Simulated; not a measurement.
A free-standing Janus 1T monolayer of PtSSe, relaxed with r2SCAN: 6 runs in a PAW code, each a calculation of independent-particle optics. The sheet's in-plane cell has a = 3.620 Å, b = 3.620 Å (γ = 120.0°), and its outermost atoms lie 2.56 Å apart along the normal. Pt is surrounded by 3 S at 2.42 Å and 3 Se at 2.48 Å; S is surrounded by 3 Pt at 2.42 Å; Se is surrounded by 3 Pt at 2.48 Å. All values are calculated for a non-magnetic cell, which may be hypothetical.

```
CELL_PARAMETERS angstrom
3.61956 0.00000 0.00000
-1.80978 3.13463 0.00000
0.00000 0.00000 29.87351
ATOMIC_POSITIONS crystal
Pt 0.00000 0.00000 0.30266
S 0.33333 0.66667 0.34345
Se 0.66667 0.33333 0.25770
```
Periodic in the plane only; c spans the vacuum.

On meshes this coarse, single peaks can be features of the mesh. No local fields, no excitons; the zone sum runs over the cells of the mesh, and ε∞ includes the bands left out of the spectrum. Up to four peaks are listed, those above 15 % of the tallest and inside the complete range; the four can differ from row to row. Rows marked drawn have settings drawn at random (some not listed).

| functional | k mesh | broadening (eV) | scissors (eV) | range (eV) | settings | direct gap on the mesh before scissors (eV) | ε∞ xx | ε∞ yy | ε∞ zz | complete up to (eV) | tallest peaks of mean ε₂ (eV) |
| --- | --- | --- | --- | --- | --- | --- | --- | --- | --- | --- | --- |
| PBE | 6×6×1 | 0.1 | 0.00 | 0–13 | chosen | 1.85 | 4.13 | 4.13 | 2.48 | 13.0 | 1.85 2.10 2.90 3.80 |
| r2SCAN | 6×6×1 | 0.1 | 0.00 | 0–13 | chosen | 2.08 | 3.72 | 3.72 | 2.35 | 13.0 | 2.10 2.35 3.15 7.25 |
| PBEsol | 6×6×1 | 0.4 | 0.00 | 0–6 | drawn | 1.81 | 4.55 | 4.55 | 2.57 | 6.0 | 2.35 |
| LDA | 6×6×1 | 0.4 | 0.60 | 0–10 | drawn | 1.78 | 3.75 | 3.75 | 2.33 | 10.0 | 2.60 7.00 |

Question: Estimate from these rows what the further settings give.
```
functional  k mesh  broadening (eV)    scissors (eV)  range (eV)  settings
       PBE   6×6×1              0.1  0.77 (to HSE06)        0–13    chosen
    PBEsol   6×6×1             0.15             2.50        2–10     drawn
```

Answer:
```
functional  k mesh  broadening (eV)    scissors (eV)  range (eV)  settings  direct gap on the mesh before scissors (eV)  ε∞ xx  ε∞ yy  ε∞ zz  complete up to (eV)  tallest peaks of mean ε₂ (eV)
       PBE   6×6×1              0.1  0.77 (to HSE06)        0–13    chosen                                         1.85   3.47   3.47   2.26                 13.0            2.65 2.85 3.65 4.55
    PBEsol   6×6×1             0.15             2.50        2–10     drawn                                         1.81   2.77   2.77   1.97                 10.0                      4.60 9.00
```

A sheet's ε refers to the whole height of the cell: ε − 1 falls as one over that height, zz lacks the depolarisation, and means are over the plane.

The fundamental gap is indirect (1.73 eV with PBE on 6×6×1); the table holds the direct one. The two differ by only 0.13 eV.

Spin-orbit coupling is left out, which matters wherever the heavy atoms make up the band edges.

Run times: 6 timed runs behind this (inputs of 3 atoms) took 20 to 71 s of wall time each (median 37 s), on 2 threads of AMD EPYC 7R13 (Zen 3). Launch command: `dft run input.yaml --threads 2 --pin off --max-ram 20275MiB --backend cpu --events-out ev --progress --plain --runs-dir out`. The hosts were shared, so the times are rough. The program was a development build.
